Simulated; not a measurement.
**Simulated XPS, UPS and emission spectra of CdSe**

Aim: the valence spectrum of CdSe from He I to hard X-rays, and which orbitals make each feature.

Method: DFT, PBEsol, plane-wave PAW, default files, scalar-relativistic, in the first sound run; inputs show where later runs differ.

## Step 1: Starting point

Symmetry: F-43m, No. 216, cubic system. The conventional cell has a = 6.141 Å, b = 6.141 Å, c = 6.141 Å, α = 90.00°, β = 90.00°, γ = 90.00°. Nearest to Cd lie 4 Se at 2.66 Å. Nearest to Se lie 4 Cd at 2.66 Å. Farther neighbours and most contacts between anions are not listed.

## Step 2: Self-consistent run, DOS and bands

First the ground state, then the DOS by atom and shell, which the cross sections turn into spectra. The DOS is taken on a denser mesh than the density.

File input.yaml:

```yaml
crystal:
  lattice:
    - [0.0, 3.0702711986, 3.0702711986]
    - [3.0702711986, 0.0, 3.0702711986]
    - [3.0702711986, 3.0702711986, 0.0]
  atoms:
    - { symbol: Cd, position: [0.0, 0.0, 0.0] }
    - { symbol: Se, position: [0.25, 0.25, 0.25] }
kpoints:
  mp_grid: { grid: [8, 8, 8] }
  band_path:
    path:
      - [[0.0, 0.0, 0.0], [-0.5, -0.5, 0.0], [-0.375, -0.375, 0.25]]
      - [[-0.375, 0.0, 0.375], [0.0, 0.0, 0.0], [0.0, 0.0, 0.5], [-0.5, -0.25, 0.25], [-0.5, -0.5, 0.0]]
    npoints: 15
scf:
  occupations: { method: fermi_dirac, width: 0.02 }
  n_extra_bands: 8
hamiltonian:
  xc: pbesol
  pseudopotentials: { kind: paw }
output:
  forces: true
  stress: true
  dos:
    projected: true
    de: 0.05
    e_range: [-36, 12]
    nscf_kmesh: { grid: [14, 14, 14] }
  fatbands: true
  write_density: true
  write_potential: true
  elf: true
  volumetric_format: npy
```

Command:

```
> dft run input.yaml --threads 2 --pin off --max-ram 4096MiB --backend cpu --events-out ev --progress --plain --runs-dir out
```

Numbers of over 12 decimals in the logs are rounded to 6 here.

What it wrote:

```text
scf.n_extra_bands = 8 over 18 filled bands (N_el = 36.0): the run solves 26 bands
Engine: dft, x86_64-unknown-linux-gnu
Pseudopotentials: kind: paw
Pseudopotential: Cd, paw, valence charge 20, recommended cutoff 420 eV (normal), Cd.paw
Pseudopotential: Se, paw, valence charge 16, recommended cutoff 420 eV (normal), Se.paw
Functional definition: PBEsol
  exchange = pbesol_x
  correlation = pbesol_c
Crystal: 2 atoms, lattice volume = 57.884 Å³
Basis set: ecut = 420 eV, 1139 PW (Γ), exchange–correlation on 60×60×60 points (8 copies of the dense FFT grid, shifted against one another)
Bands: 26, of which v1, the nominal top of the filled ones, is band 18 counted from 1 (17 counted from 0)
Symmetry: 24 space group operations
Space group: F-43m (ITA 216), of the structure as read, at distance tolerance 3.9e-5 Å
k-points: 29 of 512 (time reversal used)
Non-local potential: Cd, projectors of the file, l = 0: 3, l = 1: 2, l = 2: 2, l = 3: 1
Non-local potential: Se, projectors of the file, l = 0: 2, l = 1: 2, l = 2: 3, l = 3: 1
PAW form: soft (Blöchl's): semilocal exchange-correlation on the pseudo side does not see the compensation charge
PAW frozen core: Cd, regenerated for the run's functional, and the local potential with it (the file was generated under x = pbe(κ = 0.804, μ = 0.219515), c = pbe(β = 0.066725))
PAW frozen core: Se, regenerated for the run's functional, and the local potential with it (the file was generated under x = pbe(κ = 0.804, μ = 0.219515), c = pbe(β = 0.066725))
PAW one-centre angular grid: Cd, 590 points (default); XC on 64 Gauss nodes
PAW one-centre angular grid: Se, 590 points (default); XC on 64 Gauss nodes
Initial density: superposition of atomic densities (neutral atoms: chi_scale 0, normalization atom), corrected by the library's trained network
Initial wavefunctions: pseudopotential atomic-orbital guess
Functional: x = pbesol(κ = 0.804, μ = 0.123457), c = pbesol(β = 0.046)
SCF iter   1: F=—  HF=-13609.405232 eV  |F-HF|=—  |Δ(HF+E_count)|=         —  Δρ=4.35e-3  dr2=1.37e-2  ethr=1.77e-3  ⟨swp⟩=5.6  Hψ=3434  notcnv=0
preconditioner: auto → none  [insulator: Δε(μ)=0.380 eV  Ē_g=14.836 eV  σ=0.020 eV  W_gap=1.00  n_scr=14 (ndim 8)  ℏωp=20.7 eV  f_vac=0.215  D(μ)=0.00/eV (n_scr^D=0)  ε∞_Penn≈2.9]
SCF iter   2: F=—  HF=-13609.401639 eV  |F-HF|=—  |Δ(HF+E_count)|=   3.59e-3  Δρ=1.07e-3  dr2=2.89e-4  ethr=3.80e-5  ⟨swp⟩=2.0  Hψ=1384  notcnv=0  defer=94
SCF iter   3: F=—  HF=-13609.401674 eV  |F-HF|=—  |Δ(HF+E_count)|=   3.46e-5  Δρ=4.85e-4  dr2=7.85e-5  ethr=8.04e-7  ⟨swp⟩=2.0  Hψ=1072  notcnv=0  defer=94
SCF iter   4: F=—  HF=-13609.401707 eV  |F-HF|=—  |Δ(HF+E_count)|=   3.33e-5  Δρ=1.96e-4  dr2=1.72e-5  ethr=2.18e-7  ⟨swp⟩=2.0  Hψ=714  notcnv=0  defer=94
SCF iter   5: F=—  HF=-13609.401713 eV  |F-HF|=—  |Δ(HF+E_count)|=   5.65e-6  Δρ=3.92e-5  dr2=6.47e-7  ethr=4.78e-8  ⟨swp⟩=2.1  Hψ=776  notcnv=0  defer=94
SCF iter   6: F=-13609.401713 eV  HF=-13609.401713 eV  |F-HF|=1.36e-8  |Δ(HF+E_count)|=   3.32e-7  Δρ=7.51e-6  dr2=2.97e-8  ethr=2.78e-10  ⟨swp⟩=11.9  Hψ=5247  notcnv=0
SCF 1 converged in 6 iterations: F = -13609.401713 eV  dr2 = 2.97e-8
  Residual-converged pass: ⟨swp⟩=1.0  Hψ=870  notcnv=0  max |occ|·‖R‖ = 7.0e-9 eV (tolerance 1.0e-8 eV)  dr2=2.97e-8  dr2_onsite=1.53e-8  max |Δocc| = 1.4e-14
  greatest PAW one-centre occupation: 1.000 electrons in one spin orbital (limit 2), on the Cd atom at site 0 (counted from 0), in its partial waves of l = 0
NSCF: frozen V_eff on 92 k-points
NSCF: frozen V_eff on 104 k-points
SCF converged after 6 iterations
Free energy (F): -13609.401713 eV
Harris-Foulkes:  -13609.401713 eV  (|F-HF|=1.36e-8)
Internal energy: -13609.401713 eV  (E = F + TS)
E sigma→0 (E₀):  -13609.401713 eV
Entropy (-TS):   -0.000000 eV (-0.000 meV/atom)
Fermi energy:    7.161855 eV
--- Per-component energies (eV) ---
  E_band       = -906.890637
  E_kinetic    = 622.863909
  E_local      = -6445.227931  (includes V_loc(G=0)·N_el)
  E_nonlocal   = -555.950198
  E_hartree    = 3055.988423
  E_xc         = -278.148525
  E_vxc        = -318.287966  (∫ρ·V_xc dr)
  E_paw        = -5881.990832  (= ΣΔE_a)
  E_vpaw       = -322.258714  (= ΣTr[D̂ρ^β])
  E_aug_tail   = -0.000616  (compensation charges beyond the density's cutoff)
  E_ewald      = -4128.286353
  E_core_change = 1.350410  (= ΣΔE_core)
  E_smearing   = -0.000000  (= −TS)
  E_closure    = 0.000000  (closes the sum)
  Σ components = -13609.401713   (vs F -13609.401713, Δ=0.00e0)
--- Forces (eV/Å), atoms counted from 1 ---
  atom   1  Cd     0.00000000    -0.00000000     0.00000000
  atom   2  Se    -0.00000000     0.00000000     0.00000000
  max |Σ_I F_I| component: 8.33e-17 eV/Å
--- Stress (GPa, compression-positive) ---
       -1.406007       0.000000       0.000000
       -0.000000      -1.406007       0.000000
       -0.000000       0.000000      -1.406007
  P = ⅓ Tr σ = -1.4060 GPa (-14.060 kbar)
--- Band table (eV; the first three rows and the last of 29) ---
  k-point 0: bands = [... 14 lower, -0.5248, 6.9381, 6.9381, 6.9381, 7.3633, 12.8042, 12.8042, 12.8042, ... 4 higher]
  k-point 1: bands = [... 14 lower, -0.5256, 5.7097, 6.8182, 6.8182, 8.3958, 12.5648, 13.0006, 13.0006, ... 4 higher]
  k-point 2: bands = [... 14 lower, -0.5229, 4.3047, 6.5533, 6.5533, 9.0885, 12.7434, 13.3093, 13.3093, ... 4 higher]
  k-point 28: bands = [... 14 lower, -0.0782, 3.0441, 4.7826, 4.8139, 11.8049, 12.0434, 13.2521, 14.4035, ... 4 higher]
```

Elapsed: 17 s, on 2 threads of Intel Xeon Platinum 8259CL at 2.50GHz (Skylake/Cascade Lake), shared host; peak memory 0.45 GiB.

The column dr2 measures how far the density is from self-consistency, as an energy; F and HF (Harris–Foulkes) agree once it is small.

This step gave:

```yaml
free_energy: -13609.4017 eV
fermi_energy: 7.162 eV
gap_by_band_count: 0.4252 eV
symmetry_operations: 24
pressure: -1.406 GPa
zero_of_energy: Fermi level
share_of_occupied_states_in_no_projected_shell: 0.0106 of the occupied states in the window
dos_at_the_fermi_level: 0 states/eV/cell
gap_on_the_path: 0.4250 eV
```

The electronic bands at the labelled points (eV, zero at the Fermi level; v1 is the highest filled band, c1 the lowest empty one):

```csv
point,v4,v3,v2,v1,c1,c2,c3,c4
Γ,-7.69,-0.23,-0.23,-0.23,0.20,5.64,5.64,5.64
0.53 of the way,-7.66,-2.93,-1.31,-1.31,3.02,3.80,7.44,7.47
X,-7.36,-4.22,-2.01,-2.01,2.84,3.43,8.59,9.73
0.47 of the way,-7.33,-4.20,-2.25,-1.93,3.07,3.74,8.32,9.21
U,-7.28,-4.15,-2.66,-1.68,3.38,4.79,7.82,8.22
jump to K,-7.28,-4.15,-2.66,-1.68,3.38,4.79,7.82,8.22
0.47 of the way,-7.64,-3.28,-1.71,-0.70,2.92,5.39,5.92,6.43
Γ,-7.69,-0.23,-0.23,-0.23,0.20,5.64,5.64,5.64
0.47 of the way,-7.69,-2.68,-0.58,-0.58,1.87,5.50,6.11,6.11
L,-7.42,-4.50,-0.95,-0.95,2.03,6.14,6.14,6.95
0.47 of the way,-7.35,-4.29,-2.06,-1.34,3.36,5.18,6.49,7.48
W,-7.25,-4.12,-2.38,-2.35,4.64,4.88,6.09,7.24
0.53 of the way,-7.31,-4.18,-2.18,-2.17,3.47,3.90,8.05,8.12
X,-7.36,-4.22,-2.01,-2.01,2.84,3.43,8.59,9.73
```

Of the projections kept (Cd s, Cd d, Se s, Se p, not projected), the largest for each band there; the rest of the weight can lie on other orbitals:

```csv
point,v4,v3,v2,v1,c1,c2,c3,c4
Γ,Cd d 1.00,Se p 0.92,Se p 0.92,Se p 0.92,Cd s 0.74,not projected 0.99,not projected 0.99,not projected 0.99
X,Cd d 0.92,Se p 0.57,Se p 0.94,Se p 0.94,not projected 1.00,Cd s 0.44,not projected 0.76,not projected 0.97
U,Cd d 0.92,Se p 0.59,Se p 0.92,Se p 0.93,not projected 0.63,not projected 0.47,not projected 0.92,not projected 0.97
K,Cd d 0.92,Se p 0.59,Se p 0.92,Se p 0.93,not projected 0.63,not projected 0.47,not projected 0.92,not projected 0.97
Γ,Cd d 1.00,Se p 0.92,Se p 0.92,Se p 0.92,Cd s 0.74,not projected 0.99,not projected 0.99,not projected 0.99
L,Cd d 0.94,Se p 0.71,Se p 0.92,Se p 0.92,Cd s 0.55,not projected 0.98,not projected 0.98,not projected 0.87
```

The DOS has structure finer than the step of the table below, so its rows give means over 1 eV, whole bins alone (the curve runs from -14.2 to 10.7 eV). Peaks (eV: height): total -12.3: 10.9, -7.9: 24.4, -7.7: 30.4, -4.2: 4.49; Cd 4d -7.9: 23.3, -7.7: 30.2; Se 4p -7.9: 1.01, -4.2: 2.76, -2.0: 2.10, 3.5: 0.397; Se 4s -12.3: 9.79; Cd 5s -12.4: 0.457, -4.2: 1.57, 3.5: 0.635.

* holds the states left over by the projection beside any projected weight of its own. DOS against E, zero at the Fermi level; means over each step; values in states/eV/cell:

```csv
E (eV),total,Cd 4d,Se 4p,Se 4s,Cd 5s,Cd 5p*
-13,0.217,0.00473,3.0e-4,0.172,0.0395,5.8e-5
-12,1.78,0.112,0.00162,1.56,0.100,9.3e-4
-11,0,0,0,0,0,0
-10,0,0,0,0,0,0
-9,0,0,0,0,0,0
-8,8.81,8.53,0.229,0.0191,0.0216,0.00587
-7,1.19,1.10,0.0105,0.0713,0.0115,0.00230
-6,0,0,0,0,0,0
-5,0.00499,0,0.00353,7.0e-5,0.00131,6.9e-5
-4,1.52,0.0393,0.941,0.0364,0.483,0.0172
-3,0.542,0.0274,0.385,0.0263,0.0884,0.0156
-2,2.06,0.0784,1.82,0.0146,0.0523,0.0900
-1,1.77,0.0848,1.60,0.00451,0.0153,0.0659
0,0.109,0.00648,0.0993,1.7e-4,5.0e-4,0.00229
1,0.0324,3.5e-4,0.0101,0.00452,0.0167,7.2e-4
2,0.307,0.00109,0.0838,0.0265,0.161,0.0348
3,1.09,0.00246,0.248,0.0401,0.439,0.364
4,1.04,0.00236,0.230,0.00981,0.326,0.467
5,1.30,0.00207,0.108,0.00210,0.100,1.09
6,1.74,0.00192,0.0575,0.00122,0.0318,1.65
7,1.42,0.00158,0.0460,0.00121,0.0345,1.34
8,1.01,0.00103,0.0256,4.6e-4,0.0247,0.962
9,1.60,9.4e-4,0.0264,7.2e-4,0.0204,1.56
10,0.870,3.1e-4,0.00535,6.1e-4,0.00377,0.860
```

This run's widths, added to any smearing of the DOS itself: Gaussian 0.2 eV, Lorentzian 0.1 eV. Intensity against binding energy, zero at the Fermi level; values in % of the maximum within 13 eV:

```csv
binding energy (eV),40.8 eV,1486.7 eV,2150 eV,5950 eV
-1,0.0193,0.0368,0.0411,0.0633
0,0.0481,0.125,0.143,0.233
1,1.05,3.58,4.18,7.01
2,0.969,3.66,4.31,7.48
3,0.254,0.762,0.911,1.86
4,0.783,3.35,4.11,9.09
5,0.143,0.193,0.207,0.299
6,0.335,0.352,0.357,0.391
7,2.86,2.90,2.92,3.07
8,63.7,63.9,64.0,64.2
9,0.666,0.677,0.682,0.713
10,0.198,0.214,0.220,0.271
11,0.102,0.144,0.162,0.310
12,0.353,1.59,2.12,6.49
13,0.0735,0.272,0.359,1.07
14,0.0306,0.0578,0.0695,0.164
```

Maxima picked by a test of local sharpness, so broad peaks and shoulders can be missing; peaks within 0.45 eV of a curve's cut are left out. Valence peaks, by row:

```csv
photon energy (eV),binding energy (eV),height (% of the maximum within 13 eV),main shell,its share (%)
40.8,7.8,100,Cd 4d,99.89
1487,12.3,13.24,Se 4s,83.41
1487,7.8,100,Cd 4d,99.19
1487,4.1,4.206,Se 4p,67.27
2150,12.3,17.91,Se 4s,87.19
2150,7.8,100,Cd 4d,99.01
2150,4.1,5.182,Se 4p,65.29
5950,12.3,55.88,Se 4s,94.29
5950,7.8,100,Cd 4d,97.96
5950,4.1,11.58,Se 4p,51.66
```

Shapes are the site's partial DOS without matrix elements, which overweights lines from ligand s bands. The intensity by emission energy less the core level's binding energy, zero at the Fermi level; read off at these points; values in % of the unpolarised maximum:

```csv
emission energy less the core level's binding energy (eV),Se K-beta valence,Se L3-N1
-14.00,1.71,10.3
-13.50,1.90,20.0
-13.00,2.12,47.3
-12.50,2.38,94.1
-12.38,2.45,99.4
-12.00,2.68,79.4
-11.50,3.05,34.3
-11.00,3.53,15.5
-10.50,4.17,8.58
-10.00,5.07,5.50
-9.50,6.37,3.96
-9.00,8.28,3.23
-8.50,10.8,3.21
-8.00,13.1,4.41
-7.50,14.0,6.32
-7.00,14.2,4.89
-6.50,15.3,2.59
-6.00,18.3,1.67
-5.50,23.8,1.38
-5.00,32.7,1.47
-4.50,44.3,2.11
-4.00,55.0,3.02
-3.50,62.9,3.13
-3.00,72.7,2.68
-2.50,86.2,2.18
-2.00,97.5,1.72
-1.68,100.0,1.44
-1.50,99.1,1.29
-1.00,88.0,0.893
-0.50,68.4,0.598
0.00,48.3,0.426
0.50,33.2,0.335
1.00,23.4,0.281
```

Table of broadened DOS, unweighted empty DOS by E, zero at the Fermi level; read off at these points:

```csv
E (eV),"broadened DOS, unweighted empty DOS (states/eV/cell)"
0.000,1.8e-4
0.250,0.00137
0.500,0.00573
0.750,0.0154
1.000,0.0307
1.250,0.0522
1.500,0.0854
1.750,0.149
2.000,0.289
2.250,0.471
2.500,0.599
2.750,0.742
3.000,1.04
3.250,1.42
3.500,1.52
3.750,1.26
4.000,0.986
4.250,0.835
4.500,0.859
4.750,1.10
5.000,1.44
5.075,1.50
5.250,1.43
5.500,1.04
5.750,1.00
6.000,1.75
6.250,2.48
6.500,2.31
6.750,1.77
7.000,1.41
7.250,1.15
7.500,1.05
7.750,1.13
8.000,1.10
8.250,0.896
8.500,0.872
8.750,1.23
9.000,1.78
9.175,1.95
9.250,1.92
9.500,1.55
9.750,1.05
10.000,0.741
```

Valence density in the ac plane of a cell with a along [110], b along [-110] and c along [001] of the cube at fractional y = 0.000, with atoms of Cd and Se within 0.2 Å of it. It is the smooth field of the valence electrons, not physical close to the nuclei.

Ten steps, logarithmic in the rise over the least value, from '_' (0 e/Å³) to '@' (31 e/Å³), each cell a mean:
```
%%##--............::++%%%%##--............::++%%
**==::..::::::::....--++**==::..::::::::....--++
::....::--****==::....::::....::--****==::....::
____..::++@@@@##--..________..::++@@@@##--..____
______::==%%@@**::..__________::==%%@@**::..____
______..::====--..____________..::====--..______
________....::....______________....::....______
________________________________________________
________________________________________________
________________________________________________
________________________________________________
________________________________________________
..______________________..______________________
--::..______________..----::..______________..--
##++::____________..==**##++::____________..==**
@@##==..__________::**%%@@##==..__________::**%%
```
Columns run along a (8.7 Å), rows up along c (6.1 Å), edges of the conventional cell, whose origin can differ from the input's. Atoms in or near the plane, at fractional coordinates: Cd at (0.50, 0.00), Cd at (0.00, 0.00), Se at (0.75, 0.75), Se at (0.25, 0.75).

ELF in the ac plane of a cell with a along [110], b along [-110] and c along [001] of the cube at fractional y = 0.000, with atoms of Cd and Se within 0.2 Å of it. It is the smooth field of the valence electrons, not physical close to the nuclei.

Values, 9 rows by 16 columns, each cell a mean:
```
0.59 0.31 0.37 0.68 0.70 0.49 0.26 0.52 0.59 0.31 0.37 0.68 0.70 0.49 0.26 0.52
0.21 0.32 0.73 0.64 0.55 0.76 0.45 0.21 0.21 0.32 0.73 0.64 0.55 0.76 0.45 0.21
0.11 0.46 0.74 0.53 0.42 0.74 0.60 0.17 0.11 0.46 0.74 0.53 0.42 0.74 0.60 0.17
0.03 0.25 0.59 0.73 0.74 0.66 0.37 0.07 0.03 0.25 0.59 0.73 0.74 0.66 0.37 0.07
0.01 0.04 0.18 0.35 0.37 0.24 0.07 0.01 0.01 0.04 0.18 0.35 0.37 0.24 0.07 0.01
0.03 0.02 0.02 0.04 0.04 0.02 0.02 0.03 0.03 0.02 0.02 0.04 0.04 0.02 0.02 0.03
0.10 0.08 0.04 0.01 0.01 0.03 0.07 0.10 0.10 0.08 0.04 0.01 0.01 0.03 0.07 0.10
0.28 0.20 0.12 0.04 0.03 0.09 0.18 0.26 0.28 0.20 0.12 0.04 0.03 0.09 0.18 0.26
0.68 0.38 0.18 0.22 0.24 0.17 0.29 0.60 0.68 0.38 0.18 0.22 0.24 0.17 0.29 0.60
```
Columns run along a (8.7 Å), rows up along c (6.1 Å), edges of the conventional cell, whose origin can differ from the input's. Atoms in or near the plane, at fractional coordinates: Cd at (0.50, 0.00), Cd at (0.00, 0.00), Se at (0.75, 0.75), Se at (0.25, 0.75).

Electrostatic potential energy in the ac plane of a cell with a along [110], b along [-110] and c along [001] of the cube at fractional y = 0.000, with atoms of Cd and Se within 0.2 Å of it. With pseudopotentials it is smooth inside the atoms' cores, unlike the true potential.

Values in eV, 9 rows by 16 columns, each cell a mean:
```
-18  -9   5   4   3   6  -3 -17 -18  -9   5   4   3   6  -3 -17
  1   6  -2  -8  -6  -7   6   2   1   6  -2  -8  -6  -7   6   2
 11  10  -4  -6  -3  -8   8  11  11  10  -4  -6  -3  -8   8  11
 12  11   8  -2  -3   5  11  12  12  11   8  -2  -3   5  11  12
 12  12  12  11  11  11  12  12  12  12  12  11  11  11  12  12
 12  12  12  12  12  12  12  12  12  12  12  12  12  12  12  12
 10  11  11  12  12  12  11  10  10  11  11  12  12  12  11  10
 -5   3  10  11  12  10   6  -3  -5   3  10  11  12  10   6  -3
-19 -11   6  11  11   9  -5 -18 -19 -11   6  11  11   9  -5 -18
```
Columns run along a (8.7 Å; values clipped at the 3rd and 97th percentile), rows up along c (6.1 Å), edges of the conventional cell, whose origin can differ from the input's. Atoms in or near the plane, at fractional coordinates: Cd at (0.50, 0.00), Cd at (0.00, 0.00), Se at (0.75, 0.75), Se at (0.25, 0.75).

Recipe: projected DOS times atomic cross section and asymmetry factor (unpolarised light, 54.7° from the beam), occupied states only, Fermi edge at 300 K, a Lorentzian width of 0.1 eV growing by 0 eV per eV of binding energy, and a resolution of 0.2 eV. Curves are cut 10 eV under the photon energy, above any shell that the free atom's threshold puts out of reach, or at the lower edge of the window: 14.2 eV at 40.8 eV, 14.2 eV at 1486.7 eV, 14.2 eV at 2150 eV and 14.2 eV at 5950 eV. A star in tables and legends marks shells that hold the states left over by the projection (1.1 % of the filled ones), a stand-in for orbitals that the files don't project on. Matrix elements of the solid and inelastic losses aren't modelled, nor non-dipole terms, which matter above 3 keV.

Share of each shell in the spectrum's area (%), by photon energy:

```csv
shell,40.8 eV,1486.7 eV,2150 eV,5950 eV
Cd 5s,0.1,0.9,1.3,3.8
Cd 4d,97.6,81.3,77.1,57.1
Se 4s,0.4,6.5,8.8,22.2
Se 4p,2.0,11.2,12.7,16.8
```

At this level the gap is 0.43 eV on the path.

(Part 1 of 3 ends here.)

[Logs are printed without paths, hosts, clocks, repeated set-up lines and the standing remarks that a program may print on its own settings, such as how far it seeks lower states.]

[Hosts, paths, dates, database ids (printed as entryN), source tags and the programs' standing remarks are cut or masked in the printed files.]

[Maps of the electrostatic potential energy from the program leave out the sawtooth potential of an applied field or a dipole correction, so their vacuum need not be flat; work functions include it.]

[Peak lists hold at most the 14 tallest peaks of each spectrum; further lines can be left out.]
